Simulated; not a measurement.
Level of theory: DFT PBE, scalar-relativistic, plane waves, PAW. All cells share a 420 eV cutoff and Γ-centred k meshes spaced about 0.3 Å⁻¹ or finer (0.25 for metals, 2π included). Collinear spin where magnetic atoms keep a moment.

These are static total energies at zero pressure.

Two relaxed structures of TiMoSe3:

A. (no moments)

```
Ti Mo Se
1.0
     3.15127    1.81939    5.85683
    -3.15127    1.81939    5.85683
     0.00000   -3.63878    5.85683
Ti Mo Se
2 2 6
Direct
  0.32828 0.32828 0.32828
  0.67172 0.67172 0.67172
  0.82986 0.82986 0.82986
  0.17014 0.17014 0.17014
  0.90259 0.59111 0.25456
  0.25456 0.90259 0.59111
  0.59111 0.25456 0.90259
  0.09741 0.40889 0.74544
  0.74544 0.09741 0.40889
  0.40889 0.74544 0.09741
```

B. (ferromagnetic moments up to 0.9 μB)

```
Ti Mo Se
1.0
     3.41760    0.00000    0.00000
    -1.70880    2.95973    0.00000
     0.00000    0.00000   10.49676
Ti Mo Se
1 1 3
Direct
  0.00000 0.00000 0.49158
  0.66667 0.33333 0.13446
  0.66667 0.33333 0.63668
  0.33333 0.66667 0.30651
  0.33333 0.66667 0.98177
```

Question: Which is lower in energy, and by how much?

Answer: A is lower, by 84 meV/atom. A has Ti and Mo ordered on corundum sites, space group R-3 (No. 148), 20.1 Å³/atom and no gap on its mesh; B has space group P3m1 (No. 156), 21.2 Å³/atom and no gap. Counting Se atoms around Mo and Ti (those within 1.25 times the shortest such distance or 1.15 times the sum of covalent radii; a plus sign parts nearer from farther groups), A has Ti 6, Mo 6 and B has Ti 3+3, Mo 6. Their magnetic states differ too. In A, Ti is surrounded by 6 Se at 2.57 Å and 1 Mo at 2.78 Å; Mo is surrounded by 6 Se at 2.58 Å and 1 Ti at 2.78 Å; Se has 2 Ti at 2.57 Å and 2 Mo at 2.58 Å. In B, Ti is surrounded by 3 Se at 2.49 Å and 3 Se at 2.77 Å; Mo has 6 Se at 2.54–2.67 Å; Se on its first site is surrounded by 3 Ti at 2.49 Å; 2 more sites not described. Both come from trial cells of a structure search, whose lowest cell (P-1, 20.4 Å³/atom) lies 23 meV/atom below the lower of the two.

Weakly bound directions are ill-defined at this level, which has no dispersion term (P3m1), and this can change margins and order among such cells. Another magnetic order may lie lower. Trial moments fell under 0.15 μB along the way in R-3; another start might hold them. With atoms moved at random, A (by 23 meV/atom) fell into a lower structure. B had no clear such test and can be a saddle point. Some structure types and database cells were kept out of the candidates from the start, so a known form may be missing.

Wall times, where recorded: PBE cell relaxation (4 runs, 5 to 10 atoms), 2.3 to 8.2 min each on 1 to 4 threads; PBE phonon run, 16 min on 3 threads. They ran on Intel Xeon at 2.7 GHz. Launch command of the longest: `dft run input.yaml --threads 3 --pin off --max-ram 7680MiB --backend cpu --events-out ev --progress --plain --runs-dir out`. This isn't a like-for-like benchmark. The hosts were shared with other jobs. The program was a development build.
